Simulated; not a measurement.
# ScH3 (BiF3-type structure)

Computed with an electronic-structure code (plane waves, PAW, 420 eV cutoff): PBE, scalar-relativistic, no spin polarisation, 12×12×12 k-mesh, Gaussian smearing of 0.05 eV. The datasets are the program's generated set soft_2.

```xyz
4
Lattice="0.0000 2.3798 2.3798 2.3798 0.0000 2.3798 2.3798 2.3798 0.0000" Properties=species:S:1:pos:R:3 pbc="T T T"
Sc    0.0000    0.0000    0.0000
H     2.3798    2.3798    2.3798
H     1.1899    1.1899    1.1899
H     3.5697    3.5697    3.5697
```

The start was a prototype's sites filled with these elements, not a measured cell.

The cell above was scaled in volume, its shape and atoms being fixed by the lattice's symmetry. Energies are counted from the cell above.

Cell and atoms are those of this level's equilibrium.

| V (Å³/atom) | ΔE (meV/atom) | P from the stress (GPa) |
| --- | --- | --- |
| 6.368 | 7.60 | 6.92 |
| 6.469 | 3.91 | 4.84 |
| 6.604 | 0.94 | 2.29 |
| 6.739 | 0.00 | -0.03 |
| 6.874 | 0.94 | -2.14 |
| 7.008 | 3.56 | -4.06 |
| 7.210 | 10.35 | -6.64 |
| 7.413 | 20.17 | -8.87 |

Task: Do the energies and the pressures agree? Compare −ΔE/ΔV between neighbouring points (1 meV/Å³ = 0.1602 GPa) with the mean of their pressures.

Result: 
```
interval (Å³/atom)  −ΔE/ΔV (GPa)  mean P (GPa)
      6.37 to 6.47           5.8           5.9
      6.47 to 6.60           3.5           3.6
      6.60 to 6.74           1.1           1.1
      6.74 to 6.87          -1.1          -1.1
      6.87 to 7.01          -3.1          -3.1
      7.01 to 7.21          -5.4          -5.4
      7.21 to 7.41          -7.8          -7.8
```
They differ by 0.03 GPa at most.

Task: What do the two routes give for V0, B0 and B0′?

Result: A third-order Birch–Murnaghan fit of the energies: V0 = 6.74 Å³/atom, B0 = 111 GPa, B0′ = 3.7. A polynomial of P in ln V, with B = −dP/d ln V at P = 0: V0 = 6.74 Å³/atom, B0 = 111 GPa, B0′ = 3.7.

B0·V0 = 110.6 GPa × 6.74 Å³ = 4.65 eV/atom sets the scale: near the minimum ΔE ≈ ½ B0 V0 x², with x = V/V0 − 1, and a pressure of 1.1 GPa squeezes the volume by about 1 %. At the ends of the curve: x = −5.5 % predicts 7.0 meV/atom and the run gives 7.6; x = +10.0 % predicts 23.4 meV/atom and the run gives 20.2. The curve is steeper than the parabola on the compressed side and flatter on the expanded side: the bulk modulus rises with pressure. The run is a metal.

Run times: 8 of the runs behind this (PBE single point; inputs of 4 atoms) took 0.61 to 9.4 s of wall time each (median 0.62 s), on 2 threads of Arm Neoverse V2. Launch command: `dft run input.yaml --threads 2 --pin off --max-ram 2662MiB --backend cpu --events-out ev --progress --plain --runs-dir out`. The hosts were shared, and the program was a development build.
